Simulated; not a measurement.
# YSi2 (MoSi2 type): other levels of theory at one geometry

Task: rerun one cell of YSi2 (MoSi2 type) with changes to the functional and spin–orbit coupling, and weigh what each level gives against its time. This structure was made by substitution into a known type, so it needn't be the compound's stable form.

Program: an electronic-structure code. Level of theory: DFT at several levels, plane waves, PAW. These are calculated values, not measurements.

1 further run of the same task is left out (it didn't finish).

**1. The starting structure**

Symmetry: I4/mmm, No. 139, tetragonal system. The conventional cell has a = 3.393 Å, b = 3.393 Å, c = 9.956 Å, α = 90.00°, β = 90.00°, γ = 90.00°. Y (site symmetry 4/mmm) is surrounded by 10 Si at 2.95 to 3.14 Å. Si (site symmetry 4mm) has 4 Si at 2.57 Å and 5 Y at 2.95 to 3.14 Å as nearest neighbours.

Structure file:

```cif
data_structure
_symmetry_space_group_name_H-M 'I4/mmm'
_symmetry_Int_Tables_number 139
_cell_length_a 3.3929
_cell_length_b 3.3929
_cell_length_c 9.9560
_cell_angle_alpha 90.000
_cell_angle_beta 90.000
_cell_angle_gamma 90.000
_cell_volume 114.61
loop_
_atom_site_label
_atom_site_type_symbol
_atom_site_symmetry_multiplicity
_atom_site_Wyckoff_symbol
_atom_site_fract_x
_atom_site_fract_y
_atom_site_fract_z
_atom_site_occupancy
Y1 Y 2 a 0.00000 0.00000 0.00000 1
Si1 Si 4 e 0.00000 0.00000 0.29628 1
```

An earlier run at PBE left this cell at 19.101 Å³/atom and 0.00 GPa (14×14×14 mesh), metallic.

Levels to run: PBE+SOC; r²SCAN; PBEsol; LDA. Hardware: 2 threads of Arm Neoverse V2, shared host.

**2. PBE+SOC**

input.yaml

```yaml
crystal:
  lattice:
    - [-1.6964299788, 1.6964299788, 4.9779996051]
    - [1.6964299788, -1.6964299788, 4.9779996051]
    - [1.6964299788, 1.6964299788, -4.9779996051]
  atoms:
    - { symbol: "Y", position: [0.0, 0.0, 0.0] }
    - { symbol: Si, position: [0.2962824567, 0.2962824567, 0.0] }
    - { symbol: Si, position: [0.7037175433, 0.7037175433, 0.0] }
basis:
  ecutwfc: 420
  ecutrho_ratio: 4
kpoints:
  mp_grid: { grid: [14, 14, 14] }
hamiltonian:
  xc: pbe
scf:
  occupations: { method: gaussian, width: 0.05 }
output:
  forces: true
  stress: true
  eigenvalues: true
  populations: true
  dos: { projected: true, de: 0.02 }
  write_density: true
  write_potential: true
  elf: true
  volumetric_format: npy
magnetization:
  noncollinear: true
  spin_orbit: true
```

Launch:

```console
$ dft run input.yaml --threads 2 --pin off --max-ram 2662MiB --backend cpu --events-out ev --progress --plain --runs-dir out
```

Further steps of the session: r²SCAN; PBEsol; LDA.

Q: Predict the outcome of this session. Wanted: for each run, pressure.

**Answer**, as computed:

| level | mesh | gap on the mesh (eV) | pressure (GPa) | time |
| --- | --- | --- | --- | --- |
| PBE | 14×14×14 | metal | 0.0 | 36 s* |
| LDA | 14×14×14 | metal | -4.7 | 5.7 s |
| PBEsol | 14×14×14 | metal | -2.8 | 5.7 s |
| PBE+SOC | 14×14×14 | metal | 0.0 | 52 s* |
| r²SCAN | 14×14×14 | metal | -0.2 | 18 s |

Times are on 2 threads of Arm Neoverse V2, shared host. * Includes bands or densities of states.

The pressure runs from -4.7 GPa (LDA) to 0.0 GPa (PBE); a negative pressure means that level wants a smaller cell, a positive one a larger cell. Every level gives a metal. Total energies of different levels have different zeros and can't be compared.
